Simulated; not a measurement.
# Polymorphs of Li₂Zr₂O₃

These are results of an electronic-structure code, DFT PBE, scalar-relativistic, plane waves, PAW, not measurements. All cells share a 420 eV cutoff and Γ-centred k meshes spaced at most about 0.3 Å⁻¹ (about 0.25 or finer for metals, 2π included). No spin polarisation.

The zero of energy is the elements' standard structures at the same level (O₂ as a molecule); no fitted shifts are applied.

Temperature and zero-point effects are left out. Only the structures computed here compete, so a lower one can exist. The k mesh leaves some 4 meV/atom of noise in the energy of each metallic cell. Weakly bound directions are ill-defined at this level, which has no dispersion term (P-3m1), and this can change margins and order among such cells.

Invented guesses were relaxed alike, and ends that match in structure were merged. ΔE counts from the first row. Coordination counts O atoms around Li and Zr (those within 1.25 times the shortest such distance or 1.15 times the sum of covalent radii, 1.27 where that leaves under three; a slash parts the counts of unlike sites). The ends were matched against large subsets of the Crystallography Open Database and the Materials Project, so a missing match doesn't prove that a structure is unreported.

```tsv
#	reached from	type and space group	atoms	Å³/atom	coordination	ΔE (meV/atom)	gap on mesh (eV)	in databases
1	Gd2Cr2C3 type (C2/m)	C2/m (No. 12)	7	11.7	Li 4, Zr 5	0	0.00	no match
2	a cell proposed by chemical analogy	P4/mmm (No. 123)	7	12.0	Li 4, Zr 4/6	0	0.00	no match
3	a cell proposed by chemical analogy	P-3m1 (No. 164)	7	17.5	Li 3, Zr 3	144	0.00	no match
```

The first two are tied within the noise. The first: Space group C2/m (No. 12), monoclinic, a = 11.174 Å, b = 3.045 Å, c = 5.129 Å, β = 110.7°. Li has 4 O at 2.04–2.16 Å, 2 Li at 2.63 Å, 7 Zr at 3.00–3.17 Å and 2 Li at 3.05 Å; around Zr lie 5 O at 2.20–2.26 Å, 7 Li at 3.00–3.17 Å and 2 Zr at 3.05 Å; O on a site of symmetry 2/m has 2 Li at 2.16 Å and 4 Zr at 2.22 Å; O on a site of symmetry m has 3 Li at 2.04 Å and 3 Zr at 2.20–2.26 Å. Its energy over the elements is −2.11 eV/atom. A negative formation energy is needed for stability but isn't enough: competing phases decide. An observed structure of this formula, if there is one, may be missing.

```
Li Zr O
1.0
     5.58715   -1.52252    0.00000
     5.58715    1.52252    0.00000
    -1.80954    0.00000    4.79940
Li Zr O
2 2 3
Direct
  0.84367 0.84367 0.15583
  0.15632 0.15632 0.84417
  0.60795 0.60795 0.30872
  0.39205 0.39205 0.69128
  0.00000 0.00000 0.00000
  0.24958 0.24958 0.26598
  0.75042 0.75042 0.73402
```

The second: Space group P4/mmm (No. 123), tetragonal, a = 4.460 Å, c = 4.217 Å. Li has 4 O at 2.11–2.23 Å and 8 Zr at 3.07 Å; Zr on its first site has 6 O at 2.11–2.23 Å, 8 Li at 3.07 Å and 4 Zr at 3.15 Å; around Zr on its second site lie 4 O at 2.23 Å, 8 Li at 3.07 Å and 4 Zr at 3.15 Å; around O on a site of symmetry mmm lie 2 Li at 2.11 Å and 4 Zr at 2.23 Å; 1 more site not described. Counting O atoms around Li and Zr, the first has Li 4, Zr 5 and the second has Li 4, Zr 4/6. Cells relaxed within their symmetry can be saddle points.

```cif
data_structure
_symmetry_space_group_name_H-M 'P4/mmm'
_symmetry_Int_Tables_number 123
_cell_length_a 4.4605
_cell_length_b 4.4605
_cell_length_c 4.2169
_cell_angle_alpha 90.000
_cell_angle_beta 90.000
_cell_angle_gamma 90.000
_cell_volume 83.90
loop_
_atom_site_label
_atom_site_type_symbol
_atom_site_symmetry_multiplicity
_atom_site_Wyckoff_symbol
_atom_site_fract_x
_atom_site_fract_y
_atom_site_fract_z
_atom_site_occupancy
Li1 Li 2 e 0.50000 0.00000 0.50000 1
Zr1 Zr 1 a 0.00000 0.00000 0.00000 1
Zr2 Zr 1 c 0.50000 0.50000 0.00000 1
O1 O 2 f 0.50000 0.00000 0.00000 1
O2 O 1 b 0.00000 0.00000 0.50000 1
```
